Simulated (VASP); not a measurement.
In2SbAs: relaxation of cell and atoms with PBEsol

Crystal: In2SbAs.

```
CELL_PARAMETERS angstrom
0.00000 -3.18509 -3.18509
-3.18509 0.00000 -3.18509
3.18509 3.18509 -6.37017
ATOMIC_POSITIONS crystal
In 0.62500 0.62500 0.12500
In 0.12500 0.12500 0.62500
Sb 0.50000 0.50000 0.50000
As 0.00000 0.00000 0.00000
```

The cell comes from a database or a generator and needn't be the stable form of this composition.

```
Program                : VASP 6.6.1
Task                   : relaxation of cell and atoms
Functional             : PBEsol
Potentials or basis    : VASP PAW PBE potentials, release 64 (In_d, Sb, As)
Cutoff                 : 600 eV
k mesh                 : 9 × 9 × 9
Occupations            : gaussian, width 0.02 eV
Spin                   : no spin polarisation
Further INCAR settings : ALGO = Normal; EDIFF = 1e-06; IBRION = 2; EDIFFG = -0.005; NSW = 60; ISIF = 3
```

| Property | Result |
| --- | --- |
| Relaxed volume | 31.42 Å³/atom |
| Relaxed cell | a = 4.460 Å, b = 4.460 Å, c = 7.736 Å, α = 73.25°, β = 73.25°, γ = 60.00° |
| Space group after relaxing (to 0.05 Å) | R3m (No. 160) |
| Energy gained by relaxing | 25.9 meV/atom |
| Ionic steps | 12 |
| Pressure after relaxing | 0.0 GPa |
| Largest force after relaxing | 0.005 eV/Å |
| Band gap on the k mesh | none (metal or under the smearing width) |

Forces on the atoms (eV/Å):
```
In   0.002  0.002 -0.002
In   0.002  0.002 -0.002
Sb  -0.001 -0.001  0.001
As  -0.003 -0.003  0.003
```

The path:
```
step  energy change (eV)  largest force (eV/Å)  pressure (GPa)  volume (Å³)
   1              0.0000                0.8814           -0.97       129.25
   2             -0.0688                0.5752            0.18       125.63
   3             -0.0825                0.3222            1.14       123.12
   4             -0.1013                0.1493           -0.05       125.93
   5             -0.1014                0.1450            0.03       125.72
   6             -0.1031                0.0898           -0.07       125.89
   7             -0.1032                0.0796           -0.08       125.94
   8             -0.1036                0.0148            0.00       125.64
   9             -0.1036                0.0140            0.02       125.63
  10             -0.1037                0.0052            0.00       125.68
  11             -0.1037                0.0052           -0.01       125.70
  12             -0.1037                0.0047            0.00       125.66
```

Final structure:
```cif
data_structure
_symmetry_space_group_name_H-M 'P 1'
_symmetry_Int_Tables_number 1
_cell_length_a 4.4599
_cell_length_b 4.4599
_cell_length_c 7.7361
_cell_angle_alpha 73.247
_cell_angle_beta 73.247
_cell_angle_gamma 60.000
_cell_volume 125.66
loop_
_atom_site_label
_atom_site_type_symbol
_atom_site_fract_x
_atom_site_fract_y
_atom_site_fract_z
_atom_site_occupancy
In1 In 0.62968 0.62968 0.11096 1
In2 In 0.12008 0.12008 0.63977 1
Sb1 Sb 0.50067 0.50067 0.49798 1
As1 As 0.99957 0.99957 0.00130 1
```

Levels at points of the mesh, in eV from the Fermi level:
| k point | band 16 | band 17 | band 18 | band 19 | band 20 | band 21 |
| --- | --- | --- | --- | --- | --- | --- |
| (0.00, 0.00, 0.00) | -0.91 | -0.21 | 0.03 | 0.03 | 0.86 | 3.20 |

Wall time 3.4 min on 4 MPI ranks on Intel(R) Xeon(R) 6975P-C (Granite Rapids), with other jobs on the host, peak memory 0.54 GiB a rank.

Caveat: the PAW data sets were made with another functional, which shifts forces and pressure a little. The run has no spin-orbit coupling, so splittings on Sb are missing.
